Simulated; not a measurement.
**ThAs (rocksalt structure)**

**The experiment.** The Crystallography Open Database holds a cell as deposited of cubic ThAs (space group Fm-3m), temperature not stated (1963): a = 5.972 Å, 26.62 Å³/atom.

The computed numbers are results of HSE06, scalar-relativistic (no spin polarisation) in a plane-wave PAW code at 420 eV, 6×6×6 k-mesh, Gaussian smearing of 0.05 eV. The datasets are the program's generated set soft_2.

```yaml
crystal:
  lattice:
    - [0.00000, 2.99224, 2.99224]
    - [2.99224, 0.00000, 2.99224]
    - [2.99224, 2.99224, 0.00000]
  atoms:
    - { symbol: Th, position: [0.50000, 0.50000, 0.50000] }
    - { symbol: As, position: [0.00000, 0.00000, 0.00000] }
```

The start was a prototype's sites filled with these elements; the Crystallography Open Database holds the compound in this structure.

The cell above was scaled in volume, its shape and atoms being fixed by the lattice's symmetry. Energies are counted from the cell above.

The volume is at zero pressure for this level.

| V (Å³/atom) | ΔE (meV/atom) | P (GPa) |
| --- | --- | --- |
| 25.72 | 15.7 | 4.9 |
| 26.26 | 3.8 | 2.3 |
| 26.79 | 0.0 | 0.0 |
| 27.33 | 3.5 | -2.1 |
| 27.86 | 13.6 | -3.9 |

Problem. What do the points give for the equilibrium volume, the bulk modulus and its pressure derivative (third-order Birch–Murnaghan)?

Solution. V0 = 26.79 Å³/atom, B0 = 109 GPa, B0′ = 4.3.

B0·V0 = 109.2 GPa × 26.79 Å³ = 18.26 eV/atom sets the scale: near the minimum ΔE ≈ ½ B0 V0 x², with x = V/V0 − 1, and a pressure of 1.1 GPa squeezes the volume by about 1 %. At the ends of the curve: x = −4.0 % predicts 14.6 meV/atom and the run gives 15.7; x = +4.0 % predicts 14.6 meV/atom and the run gives 13.6. Compression costs more and expansion less than the parabola says, since the crystal stiffens as it shrinks; B0′ measures that.

**Against experiment.** HSE06 gives 5.984 Å and 26.79 Å³/atom, +0.6 % in volume (+0.2 % in length) from the database's cell. The static lattice lacks zero-point motion and thermal expansion, roughly 0.4 to 1.1 % in volume at 300 K (room temperature assumed) by Grüneisen's rule, γ·3k_BT/(B0·V0) with γ of 1 to 2.5, so this level's own overestimate is larger than the figure, nearer 1.1 to 1.7 %.

These numbers lack spin–orbit coupling. The cell is a metal with an odd number of electrons, and spin polarisation wasn't tried. Pressures of hybrids are less tightly converged. For a metal under a hybrid functional this mesh is coarse.

Run times: 5 of the runs behind this (HSE06 single point; inputs of 2 atoms) took 24 s to 2.8 min of wall time each (median 24 s), on 4 threads of Arm Neoverse V1. Launch command: `dft run input.yaml --threads 4 --pin off --max-ram 8192MiB --backend cpu --events-out ev --progress --plain --runs-dir out`. The hosts were shared, and the program was a development build.
